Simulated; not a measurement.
# What moves the pressure of AgBr?

```yaml
crystal:
  lattice:
    - [0.00000, 2.92045, 2.92045]
    - [2.92045, 0.00000, 2.92045]
    - [2.92045, 2.92045, 0.00000]
  atoms:
    - { symbol: Ag, position: [0.00000, 0.00000, 0.00000] }
    - { symbol: Br, position: [0.50000, 0.50000, 0.50000] }
```

Atoms are numbered in the order listed.

The cell was built from the rocksalt type and relaxed in the same program, and has space group Fm-3m; it needn't be a known or the stable phase.

Computed with DFT, PBE, all-electron LAPW, scalar-relativistic.

Numerical set-up: a Γ-centred 13×13×13 k mesh, Fermi–Dirac smearing of 0.03 eV, basis error target 0.25 meV/atom, no spin polarisation.

In this reference run the pressure is 0.0 GPa (positive in compression). Each change below is made alone, on the same k mesh, with fractional coordinates held unless an atom is moved; x, y and z are the Cartesian axes.

Problem. One change shifts the pressure by +0.5 GPa. Which?
A. z strained by +3 % at fixed volume
B. volume scaled by 0.975
C. volume scaled by 1.025
D. atom 1 (Ag) moved by (0.1155, 0.1155, 0.1155) Å

Solution. D. The others give: z strained by +3 % at fixed volume, +0.2 GPa; volume scaled by 1.025, -0.9 GPa; volume scaled by 0.975, +1.0 GPa.

Timing: 5 timed runs behind this (inputs of 2 atoms) needed 23 s to 1.9 min of wall time each (median 36 s), on one thread of Arm Neoverse V1 (where recorded). Launch command of the longest: `dft run input.yaml --threads 1 --pin off --max-ram 2048MiB --backend cpu --events-out ev --progress --plain --runs-dir out`. Some hosts were shared with other jobs. The program was a development build.
